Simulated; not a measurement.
Input for the program (plane-wave DFT, PAW):

```yaml
crystal:
  lattice:
    - [3.9792312261, 0.0, 0.0]
    - [-1.9896156131, 3.4461153294, 0.0]
    - [0.0, 0.0, 32.0]
  atoms:
    - { symbol: Lu, position: [0.0, 0.0, 0.5073766196] }
    - { symbol: Se, position: [0.3333333333, 0.6666666667, 0.552941529] }
    - { symbol: I, position: [0.3333333333, 0.6666666667, 0.4396818514] }
  periodic: [true, true, false]
basis:
  ecutwfc: 420
kpoints:
  mp_grid: { grid: [9, 9, 1] }
  band_path:
    path:
      - [0, 0, 0]
      - [0.5, 0, 0]
      - [0.3333333333333, 0.3333333333333, 0]
      - [0, 0, 0]
    npoints: 8
hamiltonian:
  xc: pbe
  dispersion: d3bj
scf:
  occupations: { method: gaussian, width: 0.02 }
output:
  forces: true
  stress: true
  eigenvalues: true
  write_density: true
  write_potential: true
  elf: true
  volumetric_format: npy
efield:
  axis: 3
  amplitude: 0.35
```

Command:
```bash
dft run input.yaml --threads 2 --pin off --max-ram 5632MiB --backend cpu --events-out ev --progress --plain --runs-dir out
```

Level of theory: DFT PBE+D3(BJ), scalar-relativistic, plane waves, PAW.

Part of what the program printed, abridged (iterations and final results):

```
SCF iter   1: F=—  HF=-27719.944278 eV  |F-HF|=—  |Δ(HF+E_count)|=         —  Δρ=1.44e-2  dr2=2.54e0  ethr=3.10e-3  p=0.164 e·Å  V_vac-E_F(+/−)=7.58/3.70 eV  ⟨swp⟩=12.2  Hψ=2500  notcnv=0
efield: sawtooth ramp at fractional position 0.7776 (placed from the atoms, in the widest stretch of the axis that holds none; the zero of the levels goes with the place), width 0.4375; the density the first Hamiltonian is built on has a dipole p = 0.164 e·Å; `efield.dipole_correction` is off, so that where the cell repeats along the axis the dipole's images put a field D = 6.77e-2 V/Å through it; the planar-averaged density in the ramp window peaks in size at 2.7e-4 e/Å³
SCF iter   2: F=—  HF=-27719.480474 eV  |F-HF|=—  |Δ(HF+E_count)|=   4.64e-1  Δρ=7.51e-3  dr2=7.46e-1  ethr=3.10e-3  p=-0.023 e·Å  V_vac-E_F(+/−)=8.58/2.23 eV  ⟨swp⟩=5.2  Hψ=902  notcnv=0  defer=17
SCF iter   3: F=—  HF=-27719.389811 eV  |F-HF|=—  |Δ(HF+E_count)|=   9.07e-2  Δρ=4.13e-3  dr2=1.34e-1  ethr=1.29e-3  p=0.092 e·Å  V_vac-E_F(+/−)=7.81/2.97 eV  ⟨swp⟩=4.9  Hψ=758  notcnv=0  defer=17
SCF iter   4: F=—  HF=-27719.379740 eV  |F-HF|=—  |Δ(HF+E_count)|=   1.01e-2  Δρ=1.72e-3  dr2=1.66e-2  ethr=2.32e-4  p=0.072 e·Å  V_vac-E_F(+/−)=7.79/2.69 eV  ⟨swp⟩=5.1  Hψ=969  notcnv=0  defer=16
SCF iter   5: F=—  HF=-27719.379690 eV  |F-HF|=—  |Δ(HF+E_count)|=   5.05e-5  Δρ=4.99e-4  dr2=1.10e-3  ethr=2.86e-5  p=0.073 e·Å  V_vac-E_F(+/−)=7.70/2.63 eV  ⟨swp⟩=4.1  Hψ=884  notcnv=0  defer=16
SCF iter   6: F=—  HF=-27719.379872 eV  |F-HF|=—  |Δ(HF+E_count)|=   1.82e-4  Δρ=2.33e-4  dr2=2.13e-4  ethr=1.90e-6  p=0.076 e·Å  V_vac-E_F(+/−)=7.66/2.62 eV  ⟨swp⟩=3.2  Hψ=1096  notcnv=0  defer=16
SCF iter   7: F=—  HF=-27719.379766 eV  |F-HF|=—  |Δ(HF+E_count)|=   1.06e-4  Δρ=7.85e-5  dr2=3.22e-5  ethr=3.67e-7  p=0.076 e·Å  V_vac-E_F(+/−)=7.65/2.61 eV  ⟨swp⟩=3.1  Hψ=938  notcnv=0  defer=16
SCF iter   8: F=—  HF=-27719.379901 eV  |F-HF|=—  |Δ(HF+E_count)|=   1.36e-4  Δρ=3.92e-5  dr2=7.83e-6  ethr=5.56e-8  p=0.076 e·Å  V_vac-E_F(+/−)=7.65/2.61 eV  ⟨swp⟩=3.1  Hψ=783  notcnv=0  defer=16
SCF iter   9: F=—  HF=-27719.379907 eV  |F-HF|=—  |Δ(HF+E_count)|=   5.75e-6  Δρ=7.44e-6  dr2=3.09e-7  ethr=1.35e-8  p=0.076 e·Å  V_vac-E_F(+/−)=7.65/2.61 eV  ⟨swp⟩=2.7  Hψ=792  notcnv=0  defer=16
SCF iter  10: F=-27719.379907 eV  HF=-27719.379907 eV  |F-HF|=1.96e-8  |Δ(HF+E_count)|=   1.72e-7  Δρ=2.12e-6  dr2=2.12e-8  ethr=1.72e-10  p=0.076 e·Å  V_vac-E_F(+/−)=7.65/2.61 eV  ⟨swp⟩=28.8  Hψ=5330  notcnv=0
SCF 1 converged in 10 iterations: F = -27719.379907 eV  dr2 = 2.12e-8
efield: sawtooth ramp at fractional position 0.7776 (kept from the solve that this one continues, or follows in the run), width 0.4375; the density the first Hamiltonian is built on has a dipole p = 0.076 e·Å; `efield.dipole_correction` is off, so that where the cell repeats along the axis the dipole's images put a field D = 3.13e-2 V/Å through it; the planar-averaged density in the ramp window peaks in size at 2.6e-6 e/Å³
WARN: The input density's exchange-correlation potential varies sharply where the density is thin. Do not read a vacuum level from v_tot or v_xc, or from such a field of the output density. On a cell that repeats whose density bears no net charge and no dipole along the vacuum's axis use v_es (v_loc + v_h of the components); under efield.dipole_correction with no amplitude use v_es + v_field, which holds any external_charges[].barrier, or the levels of the report's work_function block, which leave it out; under a non-zero efield.amplitude the vacuum is tilted and has no level; on a cell that repeats and bears such a dipole with no correction it is tilted too, and efield.dipole_correction wit ...
SCF converged after 10 iterations
Free energy (F): -27719.379907 eV
Harris-Foulkes:  -27719.379907 eV  (|F-HF|=1.96e-8)
Internal energy: -27719.379907 eV  (E = F + TS)
E sigma→0 (E₀):  -27719.379907 eV
Fermi energy:    -5.258442 eV
Dipole field:    D = 0.031282 V/Å  (p = 0.075861 e·Å, saw-weighted)
Work function:   not extracted (applied field tilts the vacuum); planar V_es + V_field profile in the machine report
Levels:          The Fermi level and band energies are counted from a zero that moves with the ramp; work functions are not
--- Per-component energies (eV) ---
  E_band       = -1652.042668
  E_kinetic    = 726.196958
  E_local      = -151807.158966  (includes V_loc(G=0)·N_el)
  E_nonlocal   = -110.435347
  E_hartree    = 74933.281557
  E_xc         = -451.242791
  E_vxc        = -486.037755  (∫ρ·V_xc dr)
  E_paw        = -14101.168182  (= ΣΔE_a)
  E_vpaw       = 156.402037  (= ΣTr[D̂ρ^β])
  E_aug_tail   = -0.000552  (compensation charges beyond the density's cutoff)
  E_efield     = -0.026551  (sawtooth field / dipole correction)
  E_vefield    = 2.437375  (∫n·V_field dr)
  E_ewald      = 63091.897961
  E_disp       = -0.723995  (pairwise vdW)
  E_smearing   =  0.000000  (= −TS)
--- Forces (eV/Å), atoms counted from 1 ---
  atom   1  Lu     0.00000000     0.00000000     0.12748425
  atom   2  Se     0.00000000     0.00000000    -0.05980004
  atom   3  I      0.00000000     0.00000000    -0.06768391
--- 2D stress c σ (N/m, compression-positive) ---
       -0.017026       0.000000       0.000000
        0.000000      -0.017026       0.000000
        0.000000       0.000000       0.000000
  P = ½ c Tr σ = -0.0170 N/m
--- Band table (eV; the first three rows of 12) ---
  k-point 0: bands = ["-61.6224", "-51.8495", "-51.8495", "-51.8369", "-51.8369", "-51.8313", "-50.5112", "-50.5112", "-50.5084", "-50.5084", "-50.5079", "-32.3254", "-32.2805", "-32.2805", "-18.7274", "-17.4793", "-10.4134", "-10.3817", "-10.3817", "-10.3627", "-10.3466", "-10.3466", "-10.3431", "-9.7574", "-7.1004", "-7.0719", "-7.0719", "-6.5265", "-6.5265", "-2.7135", "-2.3912", "-2.2103", "-2.2103", "-1.9902", "-1.1298"]
  k-point 1: bands = ["-61.6221", "-51.8495", "-51.8495", "-51.8369", "-51.8369", "-51.8312", "-50.5112", "-50.5111", "-50.5085", "-50.5084", "-50.5078", "-32.3229", "-32.2934", "-32.2834", "-18.6576", "-17.4358", "-10.4089", "-10.3803", "-10.3789", "-10.3607", "-10.3495", "-10.3489", "-10.3457", "-9.6644", "-7.5674", "-7.0847", "-7.0757", "-6.8043", "-6.6391", "-2.7281", "-2.2971", "-2.1677", "-2.1557", "-1.7455", "-1.0814"]
  k-point 2: bands = ["-61.6214", "-51.8494", "-51.8494", "-51.8369", "-51.8369", "-51.8312", "-50.5113", "-50.5108", "-50.5086", "-50.5082", "-50.5075", "-32.3292", "-32.3133", "-32.2908", "-18.4738", "-17.3218", "-10.3998", "-10.3749", "-10.3723", "-10.3609", "-10.3572", "-10.3492", "-10.3486", "-9.4343", "-8.5308", "-7.5507", "-7.1887", "-6.8341", "-6.7909", "-3.4229", "-2.3047", "-1.9706", "-1.5149", "-1.0845", "-0.8110"]
```

Self-consistency was reached.

The run took 39 s on 2 threads of Arm Neoverse N1, on a shared host, peak memory 0.72 GiB.

Spin-orbit coupling is left out, which matters for the bands of heavy elements. The sheet is a generated trial structure of the 1H type, which may not exist.
